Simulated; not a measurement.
Structures of CaRe₃: which is lowest?

Plane-wave DFT with scalar-relativistic PAW potentials, cutoff 420 eV, Γ-centred meshes chosen by cell and gap, Gaussian smearing with energies taken to zero width. Every cell was relaxed (cell and atoms) in a run of its own, within the symmetry of its start. Functional: PBE.

Relaxed structures (starts from databases or built by putting these elements on another compound's sites):
A. Fm-3m, 4 atoms in the computed cell, a = 6.386 Å; sites (symmetry × multiplicity) Ca m-3m × 4, Re -43m × 8 + m-3m × 4; start: built
B. Pm-3m, 4 atoms in the computed cell, a = 4.078 Å; sites (symmetry × multiplicity) Ca m-3m × 1, Re 4/mm.m × 3; start: built

Problem. Rank them by energy. Could pressure change the order?

Solution.
| structure | group | E − E(lowest) (meV/atom) | V (Å³/atom) | gap on mesh (eV) |
| --- | --- | --- | --- | --- |
| A | Fm-3m | 0.0 | 16.28 | 0.00 |
| B | Pm-3m | 467 | 16.96 | 0.00 |

A is lowest, 467 meV/atom under B. The lowest is also the densest of these, so pressure wouldn't bring one of the others in at first order. Other structures may lie lower than all of these, and vibrations aren't counted.

Spin-orbit coupling is left out, which matters for the bands of heavy elements.

Run times: of two timed runs behind this (PBE cell relaxation; inputs of 4 atoms), the shorter took 17 s of wall time and the longer 27 s, on one thread of Arm Neoverse V2. Launch command: `dft run input.yaml --threads 1 --pin off --max-ram 2560MiB --backend cpu --events-out ev --progress --plain --runs-dir out`. The hosts were shared, and the program was a development build.
